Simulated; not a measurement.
Theory: DFT PBE, scalar-relativistic, plane waves, PAW, and for the lanthanide a 4f-in-core norm-conserving potential. Settings: cutoff 690 eV, Γ-centred meshes spaced at most about 0.3 Å⁻¹, and about 0.25 Å⁻¹ or finer for metals (2π included), Gaussian smearing. No spin polarisation.

Each guess is relaxed in cell and atoms at zero pressure, on a coarse mesh first where it starts far from rest and then on a converged one. The steps can't lower the symmetry of the start, but it can rise. Energies are static (0 K, no zero-point motion).

Two unrelaxed guesses for HoGe4Bi:

A.

```cif
data_structure
_symmetry_space_group_name_H-M 'P6/mmm'
_symmetry_Int_Tables_number 191
_cell_length_a 3.9771
_cell_length_b 3.9771
_cell_length_c 8.7218
_cell_angle_alpha 90.000
_cell_angle_beta 90.000
_cell_angle_gamma 120.000
_cell_volume 119.47
loop_
_atom_site_label
_atom_site_type_symbol
_atom_site_symmetry_multiplicity
_atom_site_Wyckoff_symbol
_atom_site_fract_x
_atom_site_fract_y
_atom_site_fract_z
_atom_site_occupancy
Ho1 Ho 1 a 0.00000 0.00000 0.00000 1
Ge1 Ge 4 h 0.33333 0.66667 0.75960 1
Bi1 Bi 1 b 0.00000 0.00000 0.50000 1
```

B.

```cif
data_structure
_symmetry_space_group_name_H-M 'Cmmm'
_symmetry_Int_Tables_number 65
_cell_length_a 5.7624
_cell_length_b 6.8340
_cell_length_c 5.8316
_cell_angle_alpha 90.000
_cell_angle_beta 90.000
_cell_angle_gamma 90.000
_cell_volume 229.65
loop_
_atom_site_label
_atom_site_type_symbol
_atom_site_symmetry_multiplicity
_atom_site_Wyckoff_symbol
_atom_site_fract_x
_atom_site_fract_y
_atom_site_fract_z
_atom_site_occupancy
Ho1 Ho 2 a 0.00000 0.00000 0.00000 1
Ge1 Ge 4 i 0.50000 0.89897 0.00000 1
Ge2 Ge 4 j 0.50000 0.39737 0.50000 1
Bi1 Bi 2 c 0.50000 0.00000 0.50000 1
```

Problem. Which guess leads to the lower structure, and by how much?

Solution. B ends lower, by 51 meV/atom. A: P6/mmm at 19.9 Å³/atom → P6/mmm at 22.2 Å³/atom; B: Cmmm at 19.1 Å³/atom → Cmmm at 22.1 Å³/atom. Counting Ge atoms around Bi and Ho (those within 1.25 times the shortest such distance or 1.15 times the sum of covalent radii, 1.27 where that leaves under three; the shortest distance is added where it exceeds 1.18 times the sum of covalent radii), the end of A has Ho 12, Bi 12 from 3.3 Å and the end of B has Ho 10, Bi 10. End of A. Conventional cell: a = 4.987 Å, c = 6.182 Å. Ho has 2 Bi at 3.09 Å and 12 Ge at 3.26 Å; Ge is surrounded by 5 Ge at 2.88–3.14 Å, 3 Ho at 3.26 Å and 3 Bi at 3.28 Å; around Bi lie 2 Ho at 3.09 Å and 12 Ge at 3.28 Å. End of B. Conventional cell: a = 4.968 Å, b = 10.375 Å, c = 5.142 Å. Ho has 10 Ge at 3.08–3.25 Å and 4 Bi at 3.58 Å; Ge on its first site is surrounded by 4 Ge at 2.67–2.82 Å, 3 Ho at 3.08–3.25 Å and 2 Bi at 3.32 Å; Bi is surrounded by 10 Ge at 3.14–3.32 Å and 4 Ho at 3.58 Å; 1 more site not described.

Ends held by symmetry can be saddle points. Spin–orbit coupling, which can matter for Bi, is left out.

The lanthanide is trivalent by construction, without f bands, f moments or other valences.
